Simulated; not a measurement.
Two states of Ti2CrS4

```yaml
crystal:
  lattice:
    - [0.00000, 3.52059, 0.00000]
    - [6.11470, 0.00000, 0.00000]
    - [-2.95228, 1.76029, -5.73285]
  atoms:
    - { symbol: Cr, position: [0.50000, 0.50000, 0.00000] }
    - { symbol: Ti, position: [0.24200, 0.76730, 0.51600] }
    - { symbol: Ti, position: [0.75800, 0.23270, 0.48400] }
    - { symbol: S, position: [0.87000, 0.47800, 0.26000] }
    - { symbol: S, position: [0.13000, 0.52200, 0.74000] }
    - { symbol: S, position: [0.38100, 0.94200, 0.23800] }
    - { symbol: S, position: [0.61900, 0.05800, 0.76200] }
```

Method: r2SCAN; PAW, plane waves to 500 eV, 5×4×5 Γ-centred mesh, cold occupations (width 0.0197 eV), atoms fixed.

State A: no moments (no spin polarisation). State B: Cr1 up (collinear spin).

Which state is lower, and how do they differ?

State B is lower by 215.8 meV an atom at zero smearing.

```csv
state,free energy (meV/atom),largest moment in a small sphere (μB),net moment (μB/cell),gap on mesh (eV),pressure (GPa),largest force (eV/Å)
A,215.8,0.00,0.00,metal,-8.8,0.64
B,0.0,3.04,3.12,metal,-3.8,0.53
```

Origin: a known structure type with other elements, at an estimated volume, so it need not be a known compound. Caveats: semilocal functionals often miss the gap of such magnets; the k mesh is coarse if the cell is a metal.

Cost: of two timed runs behind this (inputs of 7 atoms), the shorter took 61 s of wall time and the longer 2.6 min, on one thread (processor not recorded). The program was a development build.
